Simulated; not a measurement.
All numbers below come from DFT PBE, scalar-relativistic, plane waves, PAW. Cutoff 420 eV, Γ-centred meshes of about 0.25 Å⁻¹ or finer for metals and 0.3 Å⁻¹ for insulators (2π included), Gaussian smearing. No spin polarisation.

Relaxed structures of SiF7, with energies over the first row. Coordination counts F atoms around Si (those within 1.25 times the shortest such distance or 1.15 times the sum of covalent radii, 1.27 where that leaves under three; a plus sign parts nearer from farther groups).

| # | form | sites | V (Å³/atom) | coordination | ΔE (meV/atom) |
| --- | --- | --- | --- | --- | --- |
| 1 | P-6 | Si 1a; F 2i, 3j, 2g | 21.2 | Si 5 | 0 |
| 2 | Cmmm | Si 2a; F 8n, 4l, 2b | 19.7 | Si 4+2 | 11 |

A further structure, relaxed alike:

```cif
data_structure
_symmetry_space_group_name_H-M 'P23'
_symmetry_Int_Tables_number 195
_cell_length_a 7.8293
_cell_length_b 7.8293
_cell_length_c 7.8293
_cell_angle_alpha 90.000
_cell_angle_beta 90.000
_cell_angle_gamma 90.000
_cell_volume 479.92
loop_
_atom_site_label
_atom_site_type_symbol
_atom_site_symmetry_multiplicity
_atom_site_Wyckoff_symbol
_atom_site_fract_x
_atom_site_fract_y
_atom_site_fract_z
_atom_site_occupancy
Si1 Si 1 b 0.50000 0.50000 0.50000 1
Si2 Si 1 a 0.00000 0.00000 0.00000 1
F1 F 4 e 0.38370 0.38370 0.61630 1
F2 F 6 g 0.50000 0.09033 0.00000 1
F3 F 4 e 0.88375 0.88375 0.11625 1
```

Question: Place it among the others.

Answer: It is the lowest, 136 meV/atom below row 1, with space group P23 (No. 195) and 30.0 Å³/atom. Counting F atoms around Si, this cell has Si 4 and row 1 has Si 5. This cell and row 1 both hold F–F pairs. Si on its first site is surrounded by 4 F at 1.58 Å; Si on its second site has 4 F at 1.58 Å; F on a site of symmetry 3 has 1 Si at 1.58 Å; F on a site of symmetry 2 has 1 F at 1.41 Å; 1 more site not described.

For metals, differences of a few meV/atom aren't resolved. Weakly bound directions are ill-defined at this level, which has no dispersion term (P23, P-6, Cmmm), and this can change margins and order among such cells. In P-6, Cmmm an odd number of electrons in the primitive cell allows no gap without spin; a larger cell or a magnetic state could open one. A magnetic state wasn't ruled out in cells without spin, among them P-6, Cmmm. With atoms moved at random, the further cell ended within 5 meV/atom of its own energy, in a cell of lower symmetry. Other cells relaxed within their symmetry can be saddle points. Some structure types and database cells were kept out of the candidates from the start, so a known form may be missing.

Wall time of the runs, where recorded: PBE single point (4 runs, 8 atoms), 24 to 63 s each; PBE cell relaxation (3 runs, 8 to 16 atoms), 44 to 75 s each. They ran on one thread of Arm Neoverse V2. Launch command: `dft run input.yaml --threads 1 --pin off --max-ram 2560MiB --backend cpu --events-out ev --progress --plain --runs-dir out`. This isn't a like-for-like benchmark. The hosts were shared, and the program was a development build.
